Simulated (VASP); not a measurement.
# MnAs (F-43m) in VASP: notebook

One crystal, MnAs, is run at these levels: PBE, r2SCAN, TB-mBJ, LDA; tasks: band structure.

Everything below comes from runs of VASP 6.6.1. Logs are shortened: lines on timing, memory, paths and dates and some standing lists are left out, and cuts for length are marked.

### 1 The crystal as given

The structure is cubic, space group F-43m (No. 216). The conventional cell has a = 5.662 Å, b = 5.662 Å, c = 5.662 Å, α = 90.00°, β = 90.00°, γ = 90.00°. Mn (site symmetry -43m) has 4 As at 2.45 Å as nearest neighbours. As (site symmetry -43m) has 4 Mn at 2.45 Å as nearest neighbours.

The cell was built by a generator and needn't be a form met in nature.

### 2 Band structure, PBE, collinear spin, ferromagnetic start

The input, INCAR:

```
SYSTEM = MnAs
PREC = Accurate ; ENCUT = 520
EDIFF = 1E-6 ; ISMEAR = 0
SIGMA = 0.03 ; LREAL = .False.
LASPH = .True. ; NELM = 150
ALGO = Normal ; ISIF = 2
LWAVE = .False. ; LCHARG = .False.
ISPIN = 2 ; MAGMOM = 4 0
LORBIT = 11 ; LMAXMIX = 4
GGA = PE ; NBANDS = 20
AMIX = 0.2 ; BMIX = 1E-4
AMIX_MAG = 0.8 ; BMIX_MAG = 1E-4
ICORELEVEL = 1
```

The input, KPOINTS:

```
regular mesh
0
Gamma
  12 12 12
  0 0 0
```

The input, POSCAR:

```
MnAs                                    
1.0
   -0.0000000000      2.8311846671      2.8311846671
    2.8311846671     -0.0000000000      2.8311846671
    2.8311846671      2.8311846671      0.0000000000
  Mn              As            
     1     1
Direct
     1.0000000000000000    1.0000000000000000    1.0000000000000000
     0.2500000000000000    0.2500000000000000    0.2500000000000000
```

The input, KPOINTS_OPT:

```
explicit points
209
Reciprocal
 0.0000000000  0.0000000000  0.0000000000 1
 0.0263157895  0.0000000000  0.0263157895 1
 0.0526315789  0.0000000000  0.0526315789 1
 0.0789473684  0.0000000000  0.0789473684 1
 0.1052631579  0.0000000000  0.1052631579 1
 0.1315789474  0.0000000000  0.1315789474 1
[... 201 lines left out ...]
 0.4250000000  0.0000000000  0.4250000000 1
 0.4500000000  0.0000000000  0.4500000000 1
```

Potentials or basis: VASP PAW PBE potentials, release 64 (Mn_pv, As).

The run is started by

```sh
$ cat potpaw_PBE.64/Mn_pv/POTCAR potpaw_PBE.64/As/POTCAR > POTCAR
$ mpirun -np 1 vasp_std > vasp.out
```

OUTCAR:

```text
SYSTEM = MnAs
   PREC = Accurate
   ENCUT = 520
   EDIFF = 1E-6
   ISMEAR = 0
   LREAL = .False.
   LASPH = .True.
   NELM = 150
   ISIF = 2
   ISPIN = 2
   LORBIT = 11
   GGA = PE
   AMIX = 0.2
   AMIX_MAG = 0.8

 ion  position               nearest neighbor table
   1  0.000  0.000  0.000-   2 2.45   2 2.45   2 2.45   2 2.45
   2  0.250  0.250  0.250-   1 2.45   1 2.45   1 2.45   1 2.45

  LATTYP: Found a face centered cubic cell.
 ALAT       =     5.6623693342

  Lattice vectors:

 A1 = (   0.0000000000,   2.8311846671,   2.8311846671)
 A2 = (   2.8311846671,   0.0000000000,   2.8311846671)
 A3 = (   2.8311846671,   2.8311846671,   0.0000000000)

Analysis of symmetry for initial positions (statically):
=====================================================================
 Subroutine PRICEL returns:
 Original cell was already a primitive cell.

 Routine SETGRP: Setting up the symmetry group for a
 face centered cubic supercell.

 Subroutine GETGRP returns: Found 24 space group operations
 (whereof 24 operations were pure point group operations)
 out of a pool of 48 trial point group operations.

The static configuration has the point symmetry T_d .

Analysis of symmetry for dynamics (positions and initial velocities):
=====================================================================
 Subroutine PRICEL returns:
 Original cell was already a primitive cell.

 Routine SETGRP: Setting up the symmetry group for a
 face centered cubic supercell.

 Subroutine GETGRP returns: Found 24 space group operations
 (whereof 24 operations were pure point group operations)
 out of a pool of 48 trial point group operations.

The dynamic configuration has the point symmetry T_d .

Analysis of structural, dynamic, and magnetic symmetry:
=====================================================================
 Subroutine PRICEL returns:
 Original cell was already a primitive cell.

 Routine SETGRP: Setting up the symmetry group for a
 face centered cubic supercell.

 Subroutine GETGRP returns: Found 24 space group operations
 (whereof 24 operations were pure point group operations)
 out of a pool of 48 trial point group operations.

The overall configuration has the point symmetry T_d .

 Subroutine INISYM returns: Found 24 space group operations
 (whereof 24 operations are pure point group operations),
 and found     1 'primitive' translations

----------------------------------------------------------------------------------------

                                     Primitive cell

  volume of cell :      45.3873

  direct lattice vectors                    reciprocal lattice vectors
     0.000000000  2.831184667  2.831184667    -0.176604517  0.176604517  0.176604517
[... 126 lines left out ...]

 Free energy of the ion-electron system (eV)
  ---------------------------------------------------
  ext. energy  EPLUGINS =         0.00000000
  ---------------------------------------------------
  free energy    TOTEN  =       -13.31464630 eV

  energy without entropy =      -13.31393292  energy(sigma->0) =      -13.31428961

 the core state eigenenergies are
   1-  1s  -6419.1504  2s   -733.9002  2p   -620.1425  3s    -75.6958
   2-  1s -11708.0705  2s  -1476.6544  2p  -1293.4800  3s   -180.6390  3p   -124.0188
       3d    -31.0447

 E-fermi :   3.8554     XC(G=0):  -9.5754

 val. band max:        3.8493993713   @ k =  -0.4167   0.3333   0.0000
 cond. band min:       3.8567042889   @ k =  -0.2500   0.4167   0.1667
 fundamental gap:      0.0073049175
 Fermi energy:         3.8554135575

 spin component 1

 k-point     1 :       0.0000    0.0000    0.0000
  band No.  band energies     occupation
      1     -46.3911      1.00000
      2     -46.3910      1.00000
      3     -46.3910      1.00000
      4      -7.7579      1.00000
      5       0.0751      1.00000
      6       0.0751      1.00000
[... 268 lines left out ...]
 k-point    13 :       0.5000    0.0833    0.0000
  band No.  band energies     occupation
      1     -46.3944      1.00000
      2     -46.3918      1.00000
      3     -46.3917      1.00000
      4      -6.6458      1.00000
      5      -0.6744      1.00000
      6       0.2171      1.00000
      7       0.2747      1.00000
      8       1.2067      1.00000

 Fermi energy:         3.8554135575

 spin component 2

 k-point     1 :       0.0000    0.0000    0.0000
  band No.  band energies     occupation
      1     -42.5471      1.00000
      2     -42.5471      1.00000
      3     -42.5471      1.00000
      4      -7.7579      1.00000
      5       1.8115      1.00000
      6       1.8115      1.00000
[... 541 lines left out ...]
     19      17.3755      0.00000
     20      20.3140      0.00000

 [... further k-points ...]

------------------------ aborting loop because EDIFF is reached ----------------------------------------

  FORCE on cell =-STRESS in cart. coord.  units (eV):
  Direction    XX          YY          ZZ          XY          YZ          ZX
  --------------------------------------------------------------------------------------
  -------------------------------------------------------------------------------------
  Total        0.0260369      0.0260369      0.0260369     -0.0000000     -0.0000000     -0.0000000
  in kB        0.9191047      0.9191047      0.9191047     -0.0000000     -0.0000000     -0.0000000
  external PRESSURE =       0.9191047 kB  Pullay stress =       0.0000000 kB

 VOLUME and BASIS-vectors are now :
 -----------------------------------------------------------------------------
  energy-cutoff  :      520.00
  volume of cell :       45.39
      direct lattice vectors                 reciprocal lattice vectors
     0.000000000  2.831184667  2.831184667    -0.176604517  0.176604517  0.176604517
     2.831184667  0.000000000  2.831184667     0.176604517 -0.176604517  0.176604517
     2.831184667  2.831184667  0.000000000     0.176604517  0.176604517 -0.176604517

 POSITION                                       TOTAL-FORCE (eV/Angst)
 -----------------------------------------------------------------------------------
      0.00000      0.00000      0.00000         0.000000      0.000000      0.000000
      1.41559      1.41559      1.41559        -0.000000     -0.000000     -0.000000
 -----------------------------------------------------------------------------------
    total drift:                               -0.000001     -0.000001     -0.000001

  FREE ENERGIE OF THE ION-ELECTRON SYSTEM (eV)
  ---------------------------------------------------
  free  energy   TOTEN  =       -13.3146462980 eV

  energy  without entropy=      -13.3139329234  energy(sigma->0) =      -13.31428961

 total charge

# of ion       s       p       d       tot
------------------------------------------
    1        0.323   6.222   4.960  11.505
    2        1.227   1.567   0.033   2.827
--------------------------------------------------
tot          1.551   7.789   4.993  14.332

 magnetization (x)

# of ion       s       p       d       tot
------------------------------------------
    1        0.057   0.039   3.552   3.647
    2       -0.001  -0.181   0.018  -0.164
--------------------------------------------------
tot          0.056  -0.142   3.570   3.483
```

stdout:

```text
POSCAR found type information on POSCAR MnAs
 POSCAR found :  2 types and       2 ions
 scaLAPACK will be used
 LDA part: xc-table for (Slater+PW92), standard interpolation
 POSCAR, INCAR and KPOINTS ok, starting setup
 FFT: planning ... GRIDC
 FFT: planning ... GRID_SOFT
 FFT: planning ... GRID
 WAVECAR not read
 entering main loop
 Start KPOINTS_OPT (optional k-point list driver)
k-point batch [1-72\209]
k-point batch [73-144\209]
k-point batch [145-209\209]
```

Run time: 2.9 min. Hardware: 1 thread of Intel Xeon Platinum 8488C (Sapphire Rapids), shared host; peak memory 0.31 GiB.

What came out:

```yaml
Free_energy: -13.3146 eV
Pressure: 0.1 GPa
Band_gap_along_the_path: none (metal or under the smearing width)
Net_moment: 3.71 μB per cell
Site_moments: Mn +3.65; As -0.16 μB
Valence_electrons_inside_the_program's_atomic_spheres: Mn 11.51; As 2.83
```

Levels at the corners of the path, in eV from the Fermi level:
Spin up:
```csv
point,band 10,band 11,band 12,band 13,band 14,band 15
Γ,2.60,2.60,2.60,3.05,6.47,6.47
X,-2.08,-0.87,-0.87,3.54,4.87,12.34
X,-2.08,-0.87,-0.87,3.54,4.87,12.34
W,-2.01,-1.93,-0.81,6.16,7.70,7.90
W,-2.01,-1.93,-0.81,6.16,7.70,7.90
K,-2.10,-1.48,-0.22,4.40,7.01,10.03
K,-2.10,-1.48,-0.22,4.40,7.01,10.03
Γ,2.60,2.60,2.60,3.05,6.47,6.47
Γ,2.60,2.60,2.60,3.05,6.47,6.47
L,-2.28,1.14,1.14,4.22,7.02,7.02
L,-2.28,1.14,1.14,4.22,7.02,7.02
U,-2.10,-1.48,-0.22,4.40,7.01,10.03
U,-2.10,-1.48,-0.22,4.40,7.01,10.03
W,-2.01,-1.93,-0.81,6.16,7.70,7.90
W,-2.01,-1.93,-0.81,6.16,7.70,7.90
L,-2.28,1.14,1.14,4.22,7.02,7.02
L,-2.28,1.14,1.14,4.22,7.02,7.02
K,-2.10,-1.48,-0.22,4.40,7.01,10.03
U,-2.10,-1.48,-0.22,4.40,7.01,10.03
X,-2.08,-0.87,-0.87,3.54,4.87,12.34
```
Spin down:
```tsv
point	band 4	band 5	band 6	band 7	band 8	band 9	band 10	band 11
Γ	-11.61	-2.04	-2.04	-2.04	0.80	0.80	3.60	4.05
X	-10.25	-4.12	-1.81	-1.81	-0.12	0.94	1.14	1.18
X	-10.25	-4.12	-1.81	-1.81	-0.12	0.94	1.14	1.18
W	-10.24	-3.19	-3.19	-2.02	-0.12	0.50	1.10	1.24
W	-10.24	-3.19	-3.19	-2.02	-0.12	0.50	1.10	1.24
K	-10.28	-3.65	-2.82	-1.79	-0.04	0.79	0.86	1.52
K	-10.28	-3.65	-2.82	-1.79	-0.04	0.79	0.86	1.52
Γ	-11.61	-2.04	-2.04	-2.04	0.80	0.80	3.60	4.05
Γ	-11.61	-2.04	-2.04	-2.04	0.80	0.80	3.60	4.05
L	-10.60	-4.25	-1.86	-1.86	0.72	0.87	0.87	2.61
L	-10.60	-4.25	-1.86	-1.86	0.72	0.87	0.87	2.61
U	-10.28	-3.65	-2.82	-1.79	-0.04	0.79	0.86	1.52
U	-10.28	-3.65	-2.82	-1.79	-0.04	0.79	0.86	1.52
W	-10.24	-3.19	-3.19	-2.02	-0.12	0.50	1.10	1.24
W	-10.24	-3.19	-3.19	-2.02	-0.12	0.50	1.10	1.24
L	-10.60	-4.25	-1.86	-1.86	0.72	0.87	0.87	2.61
L	-10.60	-4.25	-1.86	-1.86	0.72	0.87	0.87	2.61
K	-10.28	-3.65	-2.82	-1.79	-0.04	0.79	0.86	1.52
U	-10.28	-3.65	-2.82	-1.79	-0.04	0.79	0.86	1.52
X	-10.25	-4.12	-1.81	-1.81	-0.12	0.94	1.14	1.18
```

Core levels (eV, on the scale of the bands):
```tsv
atom	levels
1 Mn	1s -6419.2, 2s -733.9, 2p -620.1, 3s -75.7
2 As	1s -11708.1, 2s -1476.7, 2p -1293.5, 3s -180.6, 3p -124.0, 3d -31.0
```

Caveat: a cell with one magnetic atom can't hold antiferromagnetic order, which such compounds often take.

### 3 Band structure, PBE, collinear spin, ferromagnetic start

The input, INCAR:

```
SYSTEM = MnAs
ALGO = Normal
AMIX = 0.2
AMIX_MAG = 0.8
BMIX = 1E-4
BMIX_MAG = 1E-4
EDIFF = 1E-6
ENCUT = 520
GGA = PE
ICORELEVEL = 1
ISIF = 2
ISMEAR = 0
ISPIN = 2
LASPH = .True.
LCHARG = .False.
LMAXMIX = 4
LORBIT = 11
LREAL = .False.
LWAVE = .False.
MAGMOM = 4 0
NBANDS = 20
NELM = 150
PREC = Accurate
SIGMA = 0.03
```

The input, KPOINTS:

```
k-points
0
Gamma
  12 12 12
  0 0 0
```

POSCAR is that of step 2.

The input, KPOINTS_OPT:

```
explicit points
109
Reciprocal
 0.0000000000  0.0000000000  0.0000000000 1
 0.0555555556  0.0000000000  0.0555555556 1
 0.1111111111  0.0000000000  0.1111111111 1
 0.1666666667  0.0000000000  0.1666666667 1
 0.2222222222  0.0000000000  0.2222222222 1
 0.2777777778  0.0000000000  0.2777777778 1
 0.3333333333  0.0000000000  0.3333333333 1
 0.3888888889  0.0000000000  0.3888888889 1
 0.4444444444  0.0000000000  0.4444444444 1
 0.5000000000  0.0000000000  0.5000000000 1
 0.5000000000  0.0000000000  0.5000000000 1
 0.5000000000  0.0277777778  0.5277777778 1
 0.5000000000  0.0555555556  0.5555555556 1
 0.5000000000  0.0833333333  0.5833333333 1
 0.5000000000  0.1111111111  0.6111111111 1
 0.5000000000  0.1388888889  0.6388888889 1
 0.5000000000  0.1666666667  0.6666666667 1
 0.5000000000  0.1944444444  0.6944444444 1
 0.5000000000  0.2222222222  0.7222222222 1
 0.5000000000  0.2500000000  0.7500000000 1
 0.5000000000  0.2500000000  0.7500000000 1
 0.4861111111  0.2638888889  0.7500000000 1
 0.4722222222  0.2777777778  0.7500000000 1
 0.4583333333  0.2916666667  0.7500000000 1
 0.4444444444  0.3055555556  0.7500000000 1
 0.4305555556  0.3194444444  0.7500000000 1
 0.4166666667  0.3333333333  0.7500000000 1
 0.4027777778  0.3472222222  0.7500000000 1
 0.3888888889  0.3611111111  0.7500000000 1
 0.3750000000  0.3750000000  0.7500000000 1
 0.3750000000  0.3750000000  0.7500000000 1
 0.3333333333  0.3333333333  0.6666666667 1
 0.2916666667  0.2916666667  0.5833333333 1
 0.2500000000  0.2500000000  0.5000000000 1
 0.2083333333  0.2083333333  0.4166666667 1
 0.1666666667  0.1666666667  0.3333333333 1
 0.1250000000  0.1250000000  0.2500000000 1
 0.0833333333  0.0833333333  0.1666666667 1
 0.0416666667  0.0416666667  0.0833333333 1
 0.0000000000  0.0000000000  0.0000000000 1
 0.0000000000  0.0000000000  0.0000000000 1
 0.0555555556  0.0555555556  0.0555555556 1
 0.1111111111  0.1111111111  0.1111111111 1
 0.1666666667  0.1666666667  0.1666666667 1
 0.2222222222  0.2222222222  0.2222222222 1
 0.2777777778  0.2777777778  0.2777777778 1
 0.3333333333  0.3333333333  0.3333333333 1
 0.3888888889  0.3888888889  0.3888888889 1
 0.4444444444  0.4444444444  0.4444444444 1
 0.5000000000  0.5000000000  0.5000000000 1
 0.5000000000  0.5000000000  0.5000000000 1
 0.5138888889  0.4722222222  0.5138888889 1
 0.5277777778  0.4444444444  0.5277777778 1
 0.5416666667  0.4166666667  0.5416666667 1
 0.5555555556  0.3888888889  0.5555555556 1
 0.5694444444  0.3611111111  0.5694444444 1
 0.5833333333  0.3333333333  0.5833333333 1
 0.5972222222  0.3055555556  0.5972222222 1
 0.6111111111  0.2777777778  0.6111111111 1
 0.6250000000  0.2500000000  0.6250000000 1
 0.6250000000  0.2500000000  0.6250000000 1
 0.6111111111  0.2500000000  0.6388888889 1
 0.5972222222  0.2500000000  0.6527777778 1
 0.5833333333  0.2500000000  0.6666666667 1
 0.5694444444  0.2500000000  0.6805555556 1
 0.5555555556  0.2500000000  0.6944444444 1
 0.5416666667  0.2500000000  0.7083333333 1
 0.5277777778  0.2500000000  0.7222222222 1
 0.5138888889  0.2500000000  0.7361111111 1
 0.5000000000  0.2500000000  0.7500000000 1
 0.5000000000  0.2500000000  0.7500000000 1
 0.5000000000  0.2777777778  0.7222222222 1
 0.5000000000  0.3055555556  0.6944444444 1
 0.5000000000  0.3333333333  0.6666666667 1
 0.5000000000  0.3611111111  0.6388888889 1
 0.5000000000  0.3888888889  0.6111111111 1
 0.5000000000  0.4166666667  0.5833333333 1
 0.5000000000  0.4444444444  0.5555555556 1
 0.5000000000  0.4722222222  0.5277777778 1
 0.5000000000  0.5000000000  0.5000000000 1
 0.5000000000  0.5000000000  0.5000000000 1
 0.4861111111  0.4861111111  0.5277777778 1
 0.4722222222  0.4722222222  0.5555555556 1
 0.4583333333  0.4583333333  0.5833333333 1
 0.4444444444  0.4444444444  0.6111111111 1
 0.4305555556  0.4305555556  0.6388888889 1
 0.4166666667  0.4166666667  0.6666666667 1
 0.4027777778  0.4027777778  0.6944444444 1
 0.3888888889  0.3888888889  0.7222222222 1
 0.3750000000  0.3750000000  0.7500000000 1
 0.6250000000  0.2500000000  0.6250000000 1
 0.6111111111  0.2222222222  0.6111111111 1
 0.5972222222  0.1944444444  0.5972222222 1
 0.5833333333  0.1666666667  0.5833333333 1
 0.5694444444  0.1388888889  0.5694444444 1
 0.5555555556  0.1111111111  0.5555555556 1
 0.5416666667  0.0833333333  0.5416666667 1
 0.5277777778  0.0555555556  0.5277777778 1
 0.5138888889  0.0277777778  0.5138888889 1
 0.5000000000  0.0000000000  0.5000000000 1
 0.0000000000  0.0000000000  0.0000000000 1
 0.3750000000  0.3750000000  0.7500000000 1
 0.5000000000  0.5000000000  0.5000000000 1
 0.6250000000  0.2500000000  0.6250000000 1
 0.5000000000  0.2500000000  0.7500000000 1
 0.5000000000  0.0000000000  0.5000000000 1
 0.4000000000  0.0000000000  0.4000000000 1
 0.4250000000  0.0000000000  0.4250000000 1
 0.4500000000  0.0000000000  0.4500000000 1
```

Potentials or basis: VASP PAW PBE potentials, release 64 (Mn_pv, As).

The run is started by

```sh
$ cat potpaw_PBE.64/Mn_pv/POTCAR potpaw_PBE.64/As/POTCAR > POTCAR
$ mpirun -np 1 vasp_std > vasp.out
```

Run time: 95 s. Hardware: 1 thread of Intel Xeon 6975P-C (Granite Rapids), shared host; peak memory 0.31 GiB.

The run converged. Its results:

```
Free energy                                           : -13.3146 eV
Pressure                                              : 0.1 GPa
Band gap along the path                               : none (metal or under the smearing width)
Net moment                                            : 3.71 μB per cell
Site moments                                          : Mn +3.65; As -0.16 μB
Valence electrons inside the program's atomic spheres : Mn 11.51; As 2.83
```

Core levels (eV, on the scale of the bands):
```csv
atom,levels
1 Mn,"1s -6419.2, 2s -733.9, 2p -620.1, 3s -75.7"
2 As,"1s -11708.1, 2s -1476.7, 2p -1293.5, 3s -180.6, 3p -124.0, 3d -31.0"
```

Caveat: a cell with one magnetic atom can't hold antiferromagnetic order, which such compounds often take.

### 4 Band structure, r2SCAN, collinear spin, ferromagnetic start

Changes to INCAR since step 3:

```diff
@@ -8,4 +8,2 @@
 ENCUT = 520
-GGA = PE
-ICORELEVEL = 1
 ISIF = 2
@@ -16,2 +14,3 @@
 LMAXMIX = 4
+LMIXTAU = .True.
 LORBIT = 11
@@ -20,2 +19,3 @@
 MAGMOM = 4 0
+METAGGA = R2SCAN
 NBANDS = 20
```

KPOINTS is that of step 3.

POSCAR is that of step 3.

KPOINTS_OPT is that of step 3.

The run is started by

```sh
$ cat potpaw_PBE.64/Mn_pv/POTCAR potpaw_PBE.64/As/POTCAR > POTCAR
$ mpirun -np 1 vasp_std > vasp.out
```

Run time: 6.5 min. Hardware: 1 thread of Intel Xeon 6975P-C (Granite Rapids), shared host; peak memory 0.32 GiB.

Results (log left out):

```yaml
Free_energy: -29.8574 eV
Pressure: 2.2 GPa
Band_gap_along_the_path: none (metal or under the smearing width)
Net_moment: 4.00 μB per cell
Site_moments: Mn +4.02; As -0.23 μB
Valence_electrons_inside_the_program's_atomic_spheres: Mn 11.48; As 2.90
```

Caveat: the PAW data sets were made with another functional, which shifts forces and pressure a little; a cell with one magnetic atom can't hold antiferromagnetic order, which such compounds often take.

(Part 1 of 2 ends here.)
